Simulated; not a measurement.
Level of theory: DFT PBE, scalar-relativistic, plane waves, PAW. Settings: cutoff 420 eV, Γ-centred meshes spaced at most about 0.3 Å⁻¹, and about 0.25 Å⁻¹ or finer for metals (2π included), Gaussian smearing. Cells run with spin keep no moment; the others have no spin polarisation.

All energies are static (0 K, no zero-point motion).

Two forms of TaGeMo3 were relaxed alike.

A.

```yaml
crystal:
  lattice:
    - [4.56007, 0.00000, 0.00000]
    - [0.00000, 4.56007, 0.00000]
    - [0.00000, 0.00000, 4.56007]
  atoms:
    - { symbol: Ta, position: [0.50000, 0.50000, 0.50000] }
    - { symbol: Ge, position: [0.00000, 0.00000, 0.00000] }
    - { symbol: Mo, position: [0.50000, 0.00000, 0.00000] }
    - { symbol: Mo, position: [0.00000, 0.50000, 0.00000] }
    - { symbol: Mo, position: [0.00000, 0.00000, 0.50000] }
```

B.

```yaml
crystal:
  lattice:
    - [4.77414, 0.00000, 0.00000]
    - [0.00000, 4.77414, 0.00000]
    - [0.00000, 0.00000, 4.77414]
  atoms:
    - { symbol: Ta, position: [0.00000, 0.00000, 0.00000] }
    - { symbol: Ge, position: [0.50000, 0.50000, 0.50000] }
    - { symbol: Mo, position: [0.50000, 0.00000, 0.00000] }
    - { symbol: Mo, position: [0.00000, 0.50000, 0.00000] }
    - { symbol: Mo, position: [0.00000, 0.00000, 0.50000] }
```

Question: Which arrangement of the elements on these sites is preferred, and by what margin?

Answer: A is lower, by 0.67 eV/atom. The two share one framework of sites and differ in which element sits where. A has the antiperovskite type, space group Pm-3m (No. 221), 19.0 Å³/atom and no gap on its mesh; B has the antiperovskite type, space group Pm-3m (No. 221), 21.8 Å³/atom and no gap. Counting Mo or Ta atoms around Ge (for each partner element, those within 1.25 times its shortest distance or 1.15 times the sum of covalent radii, where it is the nearest in units of that sum or under 1.3; the shortest distance is added where it is long for a bond), A has Ge 6 and B has Ge 12 from 3.4 Å. The denser one is the lower, and pressure would at first widen the difference. Even the lower one lies +1.23 eV/atom against the reference forms of the elements (uncorrected), so neither is stable at this level. In A, around Ta lie 12 Mo at 3.22 Å; Ge has 6 Mo at 2.28 Å; Mo is surrounded by 2 Ge at 2.28 Å, 4 Ta at 3.22 Å and 8 Mo at 3.22 Å. In B, Ta has 6 Mo at 2.39 Å; Ge is surrounded by 12 Mo at 3.38 Å; Mo has 2 Ta at 2.39 Å, 4 Ge at 3.38 Å and 8 Mo at 3.38 Å. Both come from invented guesses. The lowest form computed isn't among them: it has space group P-6m2 (No. 187), 18.0 Å³/atom and lies 0.69 eV/atom below the best shown.

Spin–orbit coupling, which can matter for Ta, is left out.
